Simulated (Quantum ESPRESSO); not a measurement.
The system is HfGe.

```xyz
2
Lattice="3.5958 0.0000 0.0000 0.0000 3.5958 0.0000 0.0000 0.0000 3.5958" Properties=species:S:1:pos:R:3 pbc="T T T"
Hf    0.0000    0.0000    0.0000
Ge    1.7979    1.7979    1.7979
```

The cell was built by a generator and needn't be a form met in nature.

| Property | Result |
| --- | --- |
| Program | Quantum ESPRESSO 7.5 |
| Task | phonons |
| Functional | PBE |
| Potentials or basis | GBRV 1.5 PBE |
| Cutoff | 612 eV |
| Density cutoff | 4898 eV |
| k mesh | 7 × 7 × 7 |
| Occupations | cold, width 0.2 eV |
| Spin | no spin polarisation |
| Mixing beta | 0.5 |
| Most SCF iterations | 120 |
| SCF threshold | 4e-10 Ry |

The cell and the atoms were relaxed first, to 18.80 Å³/atom (a = 3.350 Å, b = 3.350 Å, c = 3.350 Å, α = 90.00°, β = 90.00°, γ = 90.00°), and the response was taken there.

**Question.** What is the highest optical frequency at the zone centre?

**Answer.** 146 cm⁻¹, a mode of symmetry T1u (IR).

Optical modes at Γ, degenerate ones joined:
| cm⁻¹ | components | symmetry | active in |
| --- | --- | --- | --- |
| 146 | 3 | T1u | IR |

Caveat: the mesh is thin for the phonons of a metal; the volume moved by over 15 % at a fixed basis, so the end points are rough.

Run time: a run of the PBE phonon calculation behind this took 3.9 min (wall time) on one thread of Arm Neoverse V2. The host was shared with other jobs.
